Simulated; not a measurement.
Computed with DFT PBE, scalar-relativistic, plane waves, PAW. All cells share a 420 eV cutoff and Γ-centred k meshes spaced at most about 0.3 Å⁻¹ (about 0.25 or finer for metals, 2π included). Spin is collinear in cells that carry moments; the others ran without spin or lost their moments.

Each guess is relaxed in cell and atoms at zero pressure, on a coarse mesh first where it starts far from rest and then on a converged one. The steps can't lower the symmetry of the start, but it can rise. Energies are static (0 K, no zero-point motion).

Two unrelaxed guesses for ScH3Br2:

Guess 1.

```xyz
6
Lattice="6.0835 0.0000 0.0000 -3.0418 5.2685 0.0000 0.0000 0.0000 3.2934" Properties=species:S:1:pos:R:3 pbc="T T T"
Sc    0.0000    0.0000    0.0000
H     3.0418    0.0000    1.6467
H     1.5209    2.6342    1.6467
H    -1.5209    2.6342    1.6467
Br    0.0000    3.5123    0.0000
Br    3.0418    1.7561    0.0000
```

Guess 2.

```xyz
6
Lattice="3.2290 0.0000 0.0000 0.0000 3.2290 0.0000 0.0000 0.0000 9.8971" Properties=species:S:1:pos:R:3 pbc="T T T"
Sc    0.0000    0.0000    0.0000
H     1.6145    1.6145    1.7986
H     1.6145    1.6145    4.9486
H     1.6145    1.6145    8.0985
Br    0.0000    0.0000    3.3579
Br    0.0000    0.0000    6.5392
```

Question: Which guess leads to the lower structure, and by how much?

Answer: Guess 2 ends lower, by 0.69 eV/atom. Guess 1: P6/mmm at 17.6 Å³/atom → P6/mmm at 14.0 Å³/atom; Guess 2: P4/mmm at 17.2 Å³/atom → P4/mmm at 26.0 Å³/atom. Counting Br or H atoms around Sc (for each partner element, those within 1.25 times its shortest distance or 1.15 times the sum of covalent radii, where it is the nearest in units of that sum or under 1.3), the end of guess 1 has Sc 6 and the end of guess 2 has Sc 2. The end of guess 2 holds H–H pairs as short as in free H₂ molecules (shortest 0.78 Å); in the end of guess 1 the shortest H–H distance is 2.54 Å. End of guess 1. Conventional cell: a = 5.089 Å, c = 3.746 Å. Around Sc lie 6 Br at 2.94 Å and 12 H at 3.16 Å; around H lie 4 Br at 2.38 Å, 4 H at 2.54 Å and 4 Sc at 3.16 Å; around Br lie 6 H at 2.38 Å, 3 Sc at 2.94 Å and 3 Br at 2.94 Å. End of guess 2. Conventional cell: a = 4.001 Å, c = 9.756 Å. Sc has 2 Br at 2.44 Å and 8 H at 2.86 Å; around H on a site of symmetry 4mm lie 1 H at 0.78 Å, 4 Sc at 2.86 Å, 4 Br at 3.49 Å, 4 H at 4.00 Å, 4 Br at 4.00 Å, 4 H at 4.08 Å and 1 H at 4.49 Å; around Br lie 1 Sc at 2.44 Å, 4 H at 3.49 Å and 4 H at 3.74 Å; 1 more site not described.

Ends held by symmetry can be saddle points. Neither end is the lowest form computed: that has space group P-3m1 (No. 164) and lies 180 meV/atom below the better end. Weakly bound directions are ill-defined at this level, which has no dispersion term (P4/mmm), and this can change margins and order among such cells. H stands nearly free of neighbours here, and without spin polarisation the energy of such atoms comes out too high. With hydrogen, zero-point motion can shift such differences by 10 meV/atom or more. The magnetic state reached may not be the lowest. Some types were kept out of the candidates beforehand, so the set may lack a known form.
